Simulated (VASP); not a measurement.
Runs of VASP 6.6.1 on CeS. Symmetry: Fm-3m, No. 225, cubic system. Conventional cell: a = 5.766 Å, b = 5.766 Å, c = 5.766 Å, α = 90.00°, β = 90.00°, γ = 90.00°. Ce (site symmetry m-3m) is surrounded by 6 S at 2.88 Å. S (site symmetry m-3m) has 6 Ce at 2.88 Å as nearest neighbours. The cell comes from a database or a generator and needn't be the stable form of this composition.

```tsv
level	potentials or basis	spin	U	fixed moment (μB)	gap on the mesh (eV)	pressure (GPa)	moment (μB)
PBE+U	VASP PAW PBE potentials, release 64 (Ce, S)	collinear, ferromagnetic start	Ce f U = 4 eV	-	none	(a)	(b)
PBE	VASP PAW PBE potentials, release 64 (Ce, S)	collinear, ferromagnetic start	-	-	none	-2.5	0.85
PBE	VASP PAW PBE potentials, release 64 (Ce, S)	collinear, ferromagnetic start	-	0	-	-3.4	0.00
LDA+U	VASP PAW LDA potentials, release 64 (Ce, S)	collinear, ferromagnetic start	Ce f U = 6 eV	-	none	-6.3	1.03
PBE	VASP PAW PBE potentials, release 64 (Ce, S)	collinear, random start	-	-	none	-2.5	0.85
PBE+U	VASP PAW PBE potentials, release 64 (Ce, S)	collinear, random start	Ce f U = 4 eV	-	none	-1.1	1.07
PBE+U	VASP PAW PBE potentials, release 64 (Ce, S)	collinear, ferromagnetic start	Ce f U = 4 eV	0	-	-4.4	0.00
```

Alike in all rows: task single point; cell as given; k mesh 6 × 6 × 6; cutoff (eV) 520; smearing gaussian 0.05 eV.

Problem. Fill in the values left out.

Solution. (a) -0.6; (b) 1.02.

Caveats: the magnetic or orbital state may not be the lowest; spin-orbit coupling is left out, which moves the levels of the heavy elements; without U or exact exchange the f levels are misplaced, which can close gaps and shift moments and volumes (some runs); the total moment is fixed, so each spin has its own Fermi level (some runs).

A k mesh can miss the band edges, and the runs leave out spin-orbit coupling on Ce.

A gap of «none» marks a metal or a gap under the smearing width.

Wall-clock times with 2 atoms in the input: PBE single point (3 runs), 19 to 26 s each; LDA+U single point, 52 s; PBE+U single point (3 runs), 47 to 73 s each. They ran on one MPI rank of Intel Xeon 6975P-C (Granite Rapids). Launch command: `mpirun -np 1 vasp_std > vasp.out`. The times give a sense of scale, and aren't a controlled comparison. The hosts were shared with other jobs.
